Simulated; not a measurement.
## Structure optimisation: silver, simple cubic

All numbers below come from DFT, r2SCAN, plane waves (500 eV) with PAW, scalar-relativistic. The PAW files were generated under PBE, with cores re-solved for the functional.

k-point mesh 12×12×12, Fermi-Dirac smearing 0.1 eV, no spin polarisation. Cell and atoms relax.

Starting structure:

```xyz
1
Lattice="2.6410 0.0000 0.0000 0.0000 2.6410 0.0000 0.0000 0.0000 2.6410" Properties=species:S:1:pos:R:3 pbc="T T T"
Ag    0.0000    0.0000    0.0000
```

Q: The pressure at the start is 8.3 GPa. By how much does the volume change?

A: From 18.42 to 20.02 Å³ per atom, 8.7 %. The final cell has a = 2.715 Å.

Q: How much energy does the relaxation gain?

A: 38.2 meV per atom.

Path of the relaxation (the plane waves are chosen anew near the end, which can shift the energy a little):

```
step  E − E(final) (meV/atom)  V (Å³/atom)  P (GPa)  max force (eV/Å)
   0                    38.15       18.421     8.32             0.000
   1                     2.79       20.395    -1.37             0.000
   2                     1.08       20.090    -0.26             0.000
   3                     1.00       20.023     0.00             0.000
   4                     0.00       20.023     0.04             0.000
```

Cost: the r2SCAN relaxation behind this took 18 s of wall time on one thread of Intel Xeon Platinum 8259CL (Skylake/Cascade Lake). Launch command: `dft run input.yaml --threads 1 --pin off --max-ram 3584MiB --backend cpu --events-out ev --progress --plain --runs-dir out`. The host was shared, and the program was a development build.
